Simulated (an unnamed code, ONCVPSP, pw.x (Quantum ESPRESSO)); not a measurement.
Equation-of-state test of one ONCV potential (phosphorus)

* Element: P
* Generator: ONCVPSP 4.0.1
* Type: optimised norm-conserving Vanderbilt (ONCV)
* Functional: PBEsol
* Relativity: scalar-relativistic
* Frozen core: [Ne]
* Valence charge: 5
* Reference configuration: 3s2 3p3
* Partial waves: 3s: rc 1.30 bohr, ncon 3, nbas 8, qcut 5 1/bohr, local; 3p: rc 1.65 bohr, ncon 4, nbas 7, qcut 4.1 1/bohr, 2 projectors, debl 0.4 Ha; d scattering state at 0.46 Ha: rc 1.35 bohr, ncon 4, nbas 9, qcut 6.6 1/bohr, 2 projectors, debl 1.8 Ha
* Local potential: the s channel
* Core correction: Teter function, fcfact 4.25, rcfact 1.25

Atomic tests: cutoffs needed: 10 Ha and 18 Ha (the cutoffs (Ha) at which the residual kinetic energy of the hardest occupied pseudo-wave falls to 1 and 0.1 mHa per electron) The cutoffs count occupied waves only; projector 2 of the d channel, the hardest unoccupied one, needs 32 Ha at the loose tolerance.; ghost test: no bound ghost flagged; GHOST(+) flags only above 600 eV; largest excitation error: +45 meV (all-electron minus pseudo) for 3s2 3p0, out of 4 test configurations.

Crystal test: fcc P in pw.x 7.5, no spin, 15³ k-points, Fermi–Dirac smearing 0.01 Ry, cutoffs 50/200 Ry. The reference is all-electron LAPW (unnamed code) with the same functional, mesh and smearing; V0 and B0 come from Birch–Murnaghan fits to the pressures at five volumes. Errors are pseudo minus all-electron; Δ is the rms difference of the E(V) curves that follow from these fits, minima aligned, over ±6 % about the mean V0. Mesh and smearing are coarse, so the numbers serve the comparison and aren't converged zero-temperature values; the lattice is a test structure that the element need not adopt.

All-electron: a0 = 3.827 Å (V0 = 14.01 Å³/atom), B0 = 103.0 GPa.

Task: How far does the potential miss the all-electron equation of state?

Result: mean pressure error (GPa): +0.28; a0 (Å): 3.831; a0 error (%): +0.09; B0 error (%): +0.4; Δ (meV/atom): 0.9.

```json
{"V (Å³/atom)": "13.391", "P all-electron (GPa)": "5.09", "P pseudo (GPa)": "5.46"}
{"V (Å³/atom)": "13.744", "P all-electron (GPa)": "2.06", "P pseudo (GPa)": "2.38"}
{"V (Å³/atom)": "14.096", "P all-electron (GPa)": "-0.60", "P pseudo (GPa)": "-0.33"}
{"V (Å³/atom)": "14.448", "P all-electron (GPa)": "-2.97", "P pseudo (GPa)": "-2.73"}
{"V (Å³/atom)": "14.801", "P all-electron (GPa)": "-5.09", "P pseudo (GPa)": "-4.87"}
```

Task: At the middle volume, how do free energy and pressure move when the wave cutoff is lowered (ecutrho kept at four times it)?

Result:

```tsv
cutoff (Ry)	shift of F (meV/atom)	shift of P (GPa)
22	+70.8	-1.95
30	+19.5	+0.00
40	+4.0	-0.17
```

The 8 pw.x runs together took about 29 s on one core of a shared server CPU.
